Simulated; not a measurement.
Here is an unrelaxed guess for Hf₅Br.

```xyz
6
Lattice="5.8317 0.0000 0.0000 -2.9159 5.0504 0.0000 0.0000 0.0000 4.6801" Properties=species:S:1:pos:R:3 pbc="T T T"
Hf    0.0000    3.3669    0.0000
Hf    2.9159    1.6835    0.0000
Hf    2.9159    0.0000    2.3400
Hf    1.4579    2.5252    2.3400
Hf   -1.4579    2.5252    2.3400
Br    0.0000    0.0000    0.0000
```

Level of theory: DFT PBE, scalar-relativistic, plane waves, PAW. Cutoff 420 eV; k points 3×3×4 on the computed 6-atom cell (Γ-centred); Gaussian smearing, width 0.10 eV; no spin polarisation.

Formation energies are uncorrected and refer to the elements' standard structures at the same level. The references include crystalline Br.

Task: Estimate its pressure, forces and energy as it stands.

Result: The pressure is 10.0 GPa (the mean over three directions, positive in compression), the largest force is 0.00 eV/Å (symmetry fixes the atoms), and the energy is +0.86 eV/atom against the elements. The shortest distance is 2.88 Å.

Task: Is it a good guess?

Result: A fair one: relaxing gains under 0.1 eV/atom (the start's value is from the coarse mesh, so the gain is rough) in 9 ionic steps and ends at +0.78 eV/atom on the finer mesh. The symmetry stays P6/mmm (No. 191). The volume per atom grows by 12.7 %, from 23.0 to 25.9 Å³. The shortest distance goes from 2.88 Å (Hf–Hf) to 3.00 Å (Hf–Hf). Conventional cell: a = 5.994 Å, c = 4.993 Å. Hf on a site of symmetry -6m2 has 6 Hf at 3.04 Å, 3 Br at 3.46 Å and 3 Hf at 3.46 Å; around Hf on a site of symmetry mmm lie 8 Hf at 3.00–3.04 Å and 4 Br at 3.90 Å; Br is surrounded by 6 Hf at 3.46 Å and 12 Hf at 3.90 Å.

The last run used a 6×6×8 mesh (in the run's order of axes) for its 6-atom cell and Gaussian smearing of 0.10 eV. Spin–orbit coupling, which can matter for Hf, is left out. The cell is a metal run without spin; a magnetic state may lie lower. The reference form of Br is held partly by dispersion forces, which this level lacks. The relaxation can't lower the symmetry of the start, and the grade says only how near the guess is to its own end. Symmetry constrained the relaxation, so the result can be a saddle point. Another cell of Hf5Br relaxed alike, in P-62m, lies 0.57 eV/atom lower, so this cell isn't the stable form at this level.

Wall times with 6 atoms in the input, where recorded: PBE single point, 7.8 s; PBE cell relaxation (3 runs), 30 s to 12 min each. They ran on one thread of Arm Neoverse V1. Launch command: `dft run input.yaml --threads 1 --pin off --max-ram 2560MiB --backend cpu --events-out ev --progress --plain --runs-dir out`. This isn't a like-for-like benchmark. The hosts were shared with other jobs. The program was a development build.
